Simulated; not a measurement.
GeSe₂ (CdI2 type) at its r2SCAN+rVV10 geometry, run at 2 levels of theory. All values are calculated for a non-magnetic cell, which may be hypothetical.

The LDA input:
```yaml
crystal:
  lattice:
    - [3.5983198873, 0.0, 0.0]
    - [-1.7991599436, 3.1162364333, 0.0]
    - [0.0, 0.0, 6.1461564677]
  atoms:
    - { symbol: Ge, position: [0.0, 0.0, 0.0] }
    - { symbol: Se, position: [0.3333333333, 0.6666666667, 0.2423788663] }
    - { symbol: Se, position: [0.6666666667, 0.3333333333, 0.7576211337] }
kpoints:
  mp_grid: { grid: [12, 12, 4] }
  band_path:
    path:
      - [0.0, 0.0, 0.0]
      - [0.5, 0.0, 0.0]
      - [0.3333333333, 0.3333333333, 0.0]
      - [0.0, 0.0, 0.5]
      - [0.5, 0.0, 0.5]
      - [0.3333333333, 0.3333333333, 0.5]
      - [0.15, 0.0, 0.0]
      - [0.5, 0.0, 0.35]
    npoints: 1
hamiltonian:
  xc: lda
scf:
  occupations: { method: fermi_dirac, width: 0.02 }
  n_extra_bands: 4
output:
  forces: true
  stress: true
  eigenvalues: true
```

Main results, then, where recorded, the levels near the gap in eV from the Fermi energy (columns number the bands from 0), one row a point of the path (Γ, M, K, A, L, H, Γ–M (0.30), L–M (0.30)):
```
Crystal: 3 atoms, lattice volume = 68.918 Å³
Symmetry: 12 space group operations
Space group: P-3m1 (ITA 164)
```
```
Basis set: ecut = 420 eV, 1305 PW (Γ)
k-points: 69 of 576
SCF 1 converged in 6 iterations: F = -14982.628842 eV  dr2 = 7.72e-9
Free energy (F): -14982.628842 eV
Internal energy: -14982.627408 eV  (E = F + TS)
E sigma→0 (E₀):  -14982.628125 eV
Entropy (-TS):   -0.001433 eV (-0.478 meV/atom)
Fermi energy:    7.947592 eV
--- Forces (eV/Å), atoms counted from 1 ---
  atom   1  Ge      0.00000      0.00000      0.00000
  atom   2  Se      0.00000      0.00000      0.07331
  atom   3  Se      0.00000      0.00000    -0.07331
--- Stress (GPa, compression-positive) ---
       -2.379693       0.000000       0.000000
        0.000000      -2.379693       0.000000
        0.000000       0.000000      -0.798520
  P = ⅓ Tr σ = -1.8526 GPa (-18.526 kbar)
```
```tsv
band_19	band_20	band_21	band_22	band_23	band_24	band_25
-0.622	-0.359	-0.240	-0.240	0.585	3.160	4.174
-3.340	-2.876	-1.675	-0.367	0.388	3.597	5.100
-4.290	-3.997	-1.797	-1.797	0.614	6.270	6.270
-0.681	-0.681	-0.120	-0.120	1.934	3.016	3.938
-2.752	-2.446	-1.108	-0.700	-0.149	4.005	4.388
-4.739	-4.303	-0.670	-0.670	1.691	4.318	4.318
-1.560	-1.474	-0.291	0.045	1.909	3.478	4.580
-2.780	-2.699	-1.023	-0.632	-0.218	4.113	4.461
```

With LDA the bands overlap by 0.26 eV (counted from 1, band 23 peaks at Γ–M (0.30 of the way from Γ) and band 24 bottoms out at L–M (0.30 of the way from L)): no gap.

Question: Another run on the same cell gave
```
Basis set: ecut = 420 eV, 1305 PW (Γ)
k-points: 24 of 144
SCF 1 converged in 11 iterations: F = -15233.465131 eV  dr2 = 1.70e-10
SCF 2 stopped early in 5 iterations: F = -15237.225216 eV  dr2 = 6.89e-6
hybrid outer 1: dexx = +2.205e-2 eV, tail = 2.84e-4 eV
SCF 3 converged in 6 iterations: F = -15237.225994 eV  dr2 = 1.03e-9
hybrid outer 2: dexx = +1.651e-6 eV, tail = 7.19e-8 eV, Δε = 6.58e-3 eV, ΔF = 5.78e-3 eV/Å
SCF 4 converged in 3 iterations: F = -15237.225994 eV  dr2 = 9.78e-11
hybrid outer 3: dexx = +8.671e-10 eV, tail = 3.20e-10 eV, Δε = 5.78e-5 eV, ΔF = 1.64e-4 eV/Å
Free energy (F): -15237.225994 eV
Fermi energy:    8.071026 eV
--- Forces (eV/Å), atoms counted from 1 ---
  atom   1  Ge      0.00000      0.00000      0.00000
  atom   2  Se      0.00000      0.00000    -0.27422
  atom   3  Se      0.00000      0.00000      0.27422
--- Stress (GPa, compression-positive) ---
        0.006805       0.000000       0.000000
        0.000000       0.006805       0.000000
        0.000000       0.000000      -0.337481
  P = ⅓ Tr σ = -0.1080 GPa (-1.080 kbar)
```
```tsv
band_19	band_20	band_21	band_22	band_23	band_24	band_25
-0.982	-0.729	-0.535	-0.535	1.235	3.828	4.845
-3.956	-3.448	-1.978	-0.687	0.690	4.267	5.835
-4.966	-4.679	-2.233	-2.233	1.078	7.141	7.141
-1.049	-1.049	-0.408	-0.408	2.555	3.708	4.581
-3.311	-2.966	-1.474	-1.039	0.211	4.639	5.082
-5.469	-4.997	-1.038	-1.038	2.257	5.010	5.010
-1.905	-1.900	-0.641	-0.233	2.470	4.172	5.296
-3.342	-3.236	-1.427	-0.966	0.178	4.761	5.132
```
Which level of theory and mesh gave it?

Answer: It is HSE06, judged by the exchange loop and the size of the gap (a near hybrid could fit too), on 6×6×4; the blocks that differ from the first input, but for the band path:
```yaml
kpoints:
  mp_grid: { grid: [6, 6, 4] }
hamiltonian:
  xc: hse06
```
With HSE06 the valence top lies at Γ–M (0.30 of the way from Γ) and the conduction bottom at L–M (0.30 of the way from L), 0.41 eV higher; the smallest vertical gap, at L–M (0.30 of the way from L), is 1.14 eV. The mean stress, -0.1 GPa, is small, and the program warns that its thresholds are loose for a hybrid's stress.

Small level splittings and stresses of the hybrids carry the error of their coarser meshes.

Totals of different functionals can't be compared.

The runs are scalar-relativistic, without spin-orbit coupling.

Overlapping bands make a metal at that level, for which these meshes are coarse; small forces, stresses and energy differences are uncertain. A small overlap in a semilocal functional can be an artefact that a hybrid or GW lifts.

The meshes of the hybrids are coarse, so their gaps aren't converged to the digits shown.

Timing: 5 timed runs behind this (inputs of 3 atoms) took 7.3 s to 3.7 min of wall time each (median 49 s), on 2 threads of Arm Neoverse N1. For example: LDA single point, 7.3 s; r2SCAN+rVV10 relaxation, 2.1 min; HSE06 single point, 3.7 min. Launch command: `dft run input.yaml --threads 2 --pin off --max-ram 2211MiB --backend cpu --events-out ev --progress --plain --runs-dir out`. The times give a sense of scale, and aren't a controlled comparison. The hosts were shared, and the program was a development build.
